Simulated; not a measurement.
Crystal: GaAs.

```xyz
2
Lattice="5.4563 0.0000 0.0000 0.0000 2.4543 2.0772 0.0000 -2.4543 2.0772" Properties=species:S:1:pos:R:3 pbc="T T T"
Ga    0.0000    0.0000    0.5733
As    0.0000    0.0000    2.8843
```

The cell was built by a generator and needn't be a form met in nature.

* Program: an electronic-structure code
* Task: relaxation of cell and atoms
* Functional: PBEsol0
* Potentials or basis: built-in PAW
* Cutoff: 420 eV (not typed: the program's choice for these potentials)
* k mesh: 3 × 4 × 4
* Occupations: fermi-dirac, width 0.05 eV
* Spin: no spin polarisation

At the start: volume 27.82 Å³/atom.

**Question.** How do energy, volume and symmetry change on relaxing?

**Answer.** It ends after 22 steps and the volume is 18.84 Å³/atom (-32.3 %); space group P4/mmm (No. 123, to 0.05 Å).

The path:
```
step  energy change (eV)  largest force (eV/Å)  volume (Å³)
   1              0.0000               12.4674        55.63
   2             -2.2279                1.7891        59.31
   3             -2.7389                0.7411        63.01
   4             -3.0105                0.2995        63.18
   5             -3.1408                0.0701        63.74
   6             -3.1582                0.0347        61.64
   7             -3.1981                0.0073        58.56
   8             -3.2413                0.0190        55.55
   9             -3.2817                0.0319        52.33
  10             -3.3645                0.0300        48.91
  11             -3.5040                0.0227        46.09
  12             -3.8042                0.0179        43.50
  13             -4.1008                0.0150        40.41
  14             -4.2760                0.0046        37.04
  15             -4.2794                0.0019        37.25
  16             -4.2806                0.0000        37.20
  17             -4.2806                0.0006        37.29
  18             -4.2806                0.0000        37.26
  19             -4.3111                0.0000        37.26
  20             -4.3145                0.0082        37.59
  21             -4.3147                0.0003        37.67
  22             -4.3149                0.0003        37.67
```

Final structure:
```yaml
crystal:
  lattice:
    - [2.83973, 0.00000, 0.00000]
    - [0.00000, 2.57537, 2.57545]
    - [0.00000, -2.57537, 2.57545]
  atoms:
    - { symbol: Ga, position: [0.00000, 0.16616, 0.16616] }
    - { symbol: As, position: [0.00000, 0.66615, 0.66615] }
```

Caveat: the k mesh is coarse (spacing up to 0.50 Å⁻¹), so the values aren't converged, least of all with exact exchange; the volume moved by over 15 %; the plane-wave basis is chosen anew once the cell has moved, so the energies of steps on either side of that aren't comparable; the PAW data sets come from PBE, with cores solved anew for the run's functional, which leaves a small shift of forces and pressure.

Timing: the PBEsol0 cell relaxation behind this (2 atoms in its input) needed 4.6 min of wall time on one NVIDIA H100 GPU, with 2 threads of AMD EPYC 7R13 (Zen 3). The host was shared, so the time is rough. The program was a development build.
